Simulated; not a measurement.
A crystal relaxed with r2SCAN in a PAW code has space group Pmm2 (No. 25) and a = 3.727 Å, b = 4.552 Å, c = 6.468 Å.

```
atom  site       x       y       z
  In    1a  0.0000  0.0000  0.3357
  Sc    1c  0.5000  0.0000  0.8327
  Sc    1d  0.5000  0.5000  0.1660
  Sc    1b  0.0000  0.5000  0.6668
  Xx    1b  0.0000  0.5000  0.3338
  Xx    1d  0.5000  0.5000  0.8320
  Xx    1c  0.5000  0.0000  0.1569
  Xx    1a  0.0000  0.0000  0.6760
```

The r2SCAN gap is indirect, 1.77 eV (S to Γ–X (0.62 of the way from Γ)), below the direct gap of 1.85 eV at Γ. PBE gives an indirect gap of 1.42 eV, from Γ to Γ–X (0.60 of the way from Γ); the least direct gap is 1.48 eV at Γ. Meshes: r2SCAN 6×8×4, PBE 6×8×4. r2SCAN's ε∞ is 7.5, 6.4 and 6.3 along x, y and z.

Task: Which element is Xx?
A. As
B. Bi
C. Sb
D. N

Result: D. Xx is N: Sc3InN4, ordered on the wurtzite lattice (Pmm2) with 8 atoms a cell (no longer in that coordination). In has 5 N at 2.19–2.28 Å; Sc has 5 N at 2.10–2.28 Å; Sc has 5 N at 2.16–2.28 Å; Sc has 5 N at 2.15–2.28 Å; N has 3 Sc at 2.15–2.16 Å and 2 In at 2.28 Å; N has 5 Sc at 2.15–2.28 Å; N has 3 Sc at 2.10–2.28 Å and 2 In at 2.19 Å; N has 4 Sc at 2.12–2.28 Å and 1 In at 2.20 Å.

The cell comes from a prototype generator: it can be a known phase or a hypothetical one. Spin polarisation is off.

No spin-orbit coupling is included; it can move band edges with weight on the heavy atoms by tenths of an eV.

Where an edge lies off the special points, it is a point of the mesh or the k point where a search put PBE's edge or least direct gap, reused for the other functionals, whose own edges may lie a little apart; PBE's own value is read along its path and can be a few hundredths of an eV high.

Time and hardware: 5 timed runs behind this (inputs of 8 atoms) took 16 s to 3.9 min of wall time each (median 82 s), on 4 threads of Arm Neoverse V1. Of these: PBE band structure, 16 s; r2SCAN single point, 25 s; r2SCAN relaxation, 82 s; PBE relaxation, 85 s. Launch command: `dft run input.yaml --threads 4 --pin off --max-ram 6451MiB --backend cpu --events-out ev --progress --plain --runs-dir out`. Each time covers all that its run computed. The hosts were shared, and the program was a development build.
